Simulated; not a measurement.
**Notes on SbAuS**

```xyz
6
Lattice="5.0382 0.0000 0.0000 0.0000 6.0504 0.0000 0.0000 0.0000 3.7303" Properties=species:S:1:pos:R:3 pbc="T T T"
Au    1.4137    0.0000    0.0000
Au    3.6245    3.0252    1.8652
Sb    0.2076    2.2628    0.0000
Sb    4.8306    5.2880    1.8652
S     2.2873    3.8341    0.0000
S     2.7509    0.8089    1.8652
```

The numbers come from plane-wave PAW DFT: r2SCAN, no spin polarisation, 500 eV, 7×6×9 Γ-centred k points, gaussian occupations (width 0.0717 eV). Nothing was relaxed.

**Question.** Is it stable against the elements?

**Answer.** 0.34 eV an atom against the elements' usual phases (free molecules for gases, crystals otherwise, with no correction for O₂ or N₂), so at this geometry it isn't bound against them. Relaxing would lower it.

**Question.** Where is the largest force?

**Answer.** The largest is on S5 (and as large on other atoms): 1.38 eV/Å, components (-1.13, -0.80, 0.00). It makes 104° with the line to a nearest neighbour, Au1 at 2.38 Å.

**Question.** What do density and ELF say about some of the short contacts?

**Answer.** Au–S at 2.38 Å: least valence density 0.63 e/Å³ and ELF 0.42 there. Au–Sb at 2.56 Å: least valence density 0.55 e/Å³ and ELF 0.45 there. Sb–S at 2.61 Å: least valence density 0.44 e/Å³ and ELF 0.50 there. Both are smooth PAW fields, read partly inside the augmentation spheres.

**Question.** How is the charge shared?

**Answer.** Bader charges in e: Sb +0.80, Au -0.22, S -0.58. In the mean Sb gives up most and S takes most.

**Question.** Is there a gap?

**Answer.** It is a metal, with about 2 states/eV a cell as the mean within 0.25 eV of the Fermi level, mostly Sb p (48 %), S p (21 %) and Au d (16 %).

Origin: a known structure type with other elements, at an estimated volume, so it need not be a known compound. Caveats: many states at the Fermi level without spin polarisation, so a magnetic state may lie lower; atoms or cell far from equilibrium.

Run time: the run behind this (6 atoms in its input) took 3.9 min (wall time) on one thread (processor not recorded). The program was a development build.
